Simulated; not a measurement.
# LaBi2BrO4, settings compared

Input:

```yaml
crystal:
  lattice:
    - [3.849622, 0.0, 0.0]
    - [0.0, 3.849622, 0.0]
    - [0.0, 0.0, 9.290665]
  atoms:
    - { symbol: La, position: [0.0, 0.0, 0.0] }
    - { symbol: Bi, position: [0.5, 0.5, 0.7344] }
    - { symbol: Bi, position: [0.5, 0.5, 0.2656] }
    - { symbol: O, position: [0.5, 0.0, 0.847] }
    - { symbol: O, position: [0.0, 0.5, 0.847] }
    - { symbol: O, position: [0.5, 0.0, 0.153] }
    - { symbol: O, position: [0.0, 0.5, 0.153] }
    - { symbol: Br, position: [0.0, 0.0, 0.5] }
  symmetry: { tolerance: 0.0003 }
kpoints:
  mp_grid: { grid: [5, 5, 2], shift: [0, 0, 0] }
magnetization:
  spin_polarized: false
scf:
  occupations: { method: fermi_dirac }
hamiltonian:
  pseudopotentials: { kind: paw }
  xc: pbe
basis:
  ecutwfc: 420
output:
  forces: true
  stress: true
  eigenvalues: true
```

Run with:

```bash
dft run input.yaml --threads 1 --pin off --max-ram 2560MiB --backend cpu --events-out ev --progress --plain --runs-dir out
```

Origin of the cell: a known structure type with other elements, at an estimated volume, so it need not be a known compound.

The smearing width isn't typed, so it takes its default of 0.1 eV.

Output of this run (shortened):

```
Pseudopotentials: kind: paw
Pseudopotential: La, paw, valence charge 11, recommended cutoff 420 eV (normal), La.paw
Pseudopotential: Bi, paw, valence charge 15, recommended cutoff 420 eV (normal), Bi.paw
Pseudopotential: O, paw, valence charge 6, recommended cutoff 420 eV (normal), O.paw
Pseudopotential: Br, paw, valence charge 7, recommended cutoff 420 eV (normal), Br.paw
Functional definition: PBE
  exchange = pbe_x(kappa = kappa, mu = beta*pi^2/3)
  correlation = pbe_c(beta = beta)
Crystal: 8 atoms, lattice volume = 137.684 Å³
Basis set: ecut = 420 eV, 2695 PW (Γ), exchange–correlation on 54×54×128 points (8 copies of the dense FFT grid, shifted against one another)
Bands: 44, of which v1, the nominal top of the filled ones, is band 36 counted from 1 (35 counted from 0)
Symmetry: 16 space group operations
[… 10 lines left out …]
Initial density: superposition of atomic densities (neutral atoms: chi_scale 0, normalization atom), corrected by the library's trained network
Functional: x = pbe(κ = 0.804, μ = 0.219515), c = pbe(β = 0.066725)
SCF iter   1: F=—  HF=-36100.956948 eV  Δρ=1.50e-3  dr2=3.36e-3
SCF iter   2: F=—  HF=-36100.956461 eV  Δρ=8.71e-4  dr2=5.57e-4
SCF iter   3: F=—  HF=-36100.956894 eV  Δρ=4.37e-4  dr2=1.86e-4
SCF iter   4: F=—  HF=-36100.956918 eV  Δρ=1.16e-4  dr2=1.18e-5
SCF iter   5: F=—  HF=-36100.956958 eV  Δρ=3.02e-5  dr2=1.51e-6
SCF iter   6: F=—  HF=-36100.956959 eV  Δρ=1.14e-5  dr2=1.80e-7
SCF iter   7: F=-36100.956960 eV  HF=-36100.956960 eV  Δρ=2.09e-6  dr2=6.94e-9
SCF 1 converged in 7 iterations: F = -36100.956960 eV  dr2 = 6.94e-9
SCF converged after 7 iterations
Free energy (F): -36100.956960 eV
Harris-Foulkes:  -36100.956960 eV  (|F-HF|=1.27e-8)
Internal energy: -36100.956834 eV  (E = F + TS)
E sigma→0 (E₀):  -36100.956897 eV
Entropy (-TS):   -0.000125 eV (-0.016 meV/atom)
Fermi energy:    10.343237 eV
--- Per-component energies (eV) ---
  E_band       = -157.638388
  E_kinetic    = 1647.755351
  E_local      = -5857.346397  (includes V_loc(G=0)·N_el)
  E_nonlocal   = 1490.905721
  E_hartree    = 2141.883874
  E_xc         = -1009.226650
  E_vxc        = -926.216252  (∫ρ·V_xc dr)
  E_paw        = -29626.082551  (= ΣΔE_a)
  E_vpaw       = -796.514570  (= ΣTr[D̂ρ^β])
  E_aug_tail   = 0.008737  (compensation charges beyond the density's cutoff)
  E_ewald      = -4888.854918
  E_smearing   = -0.000125  (= −TS)
  Σ components = -36100.956960   (vs F -36100.956960, Δ=0.00e0)
--- Forces (eV/Å), atoms counted from 1 ---
  atom   1  La    -0.000000     0.000000     0.000000
  atom   2  Bi     0.000000     0.000000    -1.886148
  atom   3  Bi    -0.000000     0.000000     1.886148
  atom   4  O      0.000000     0.000000    -0.303377
  atom   5  O      0.000000     0.000000    -0.303377
  atom   6  O     -0.000000     0.000000     0.303377
  atom   7  O     -0.000000     0.000000     0.303377
  atom   8  Br     0.000000    -0.000000     0.000000
  max |Σ_I F_I| component: 2.22e-16 eV/Å
--- Stress (GPa, compression-positive) ---
       16.531425       0.000000      -0.000000
        0.000000      16.531425      -0.000000
        0.000000      -0.000000      13.790684
  P = ⅓ Tr σ = 15.6178 GPa (156.178 kbar)
```

The same input was run again with these changes:

1. `scf.n_extra_bands` default → 32
2. `hamiltonian.xc` pbe → rpbe
3. `hamiltonian.xc` pbe → r2scan; `magnetization` { spin_polarized: false } → { spin_polarized: true } (starts: ferro); typed moments: La1 3, Bi2 2, Bi3 2, O4 1, O5 2, O6 3, O7 1, Br8 2

| run | end | SCF iterations | P (GPa) | max force component (eV/Å) | moment (μB) | ΔE(σ→0) (meV/atom) |
| --- | --- | --- | --- | --- | --- | --- |
| base | converged | 7 | 15.62 | 1.886 | – | 0 |
| 1 | converged | 6 | 15.62 | 1.886 | – | 0.00 |
| 2 | converged | 7 | 18.70 | 2.055 | – | – |
| 3 | converged | 17 | 13.28 | 1.501 | 0.00 | – |

Energies are compared only where functional, datasets, charge and starting cell are the same.

Caveats of the base run: no spin-orbit coupling, though heavy elements are present.

Run 2: forces of this functional can be a tenth off on datasets made under PBE.
Run 3: a starting moment was lost; the cutoff lies below the datasets' advice; typed moments were cut to what the open shells hold.

The base run ran for 5.2 s on 1 thread of Arm Neoverse V1, with other jobs on the host, peak memory 0.41 GiB, from the program's own first density.
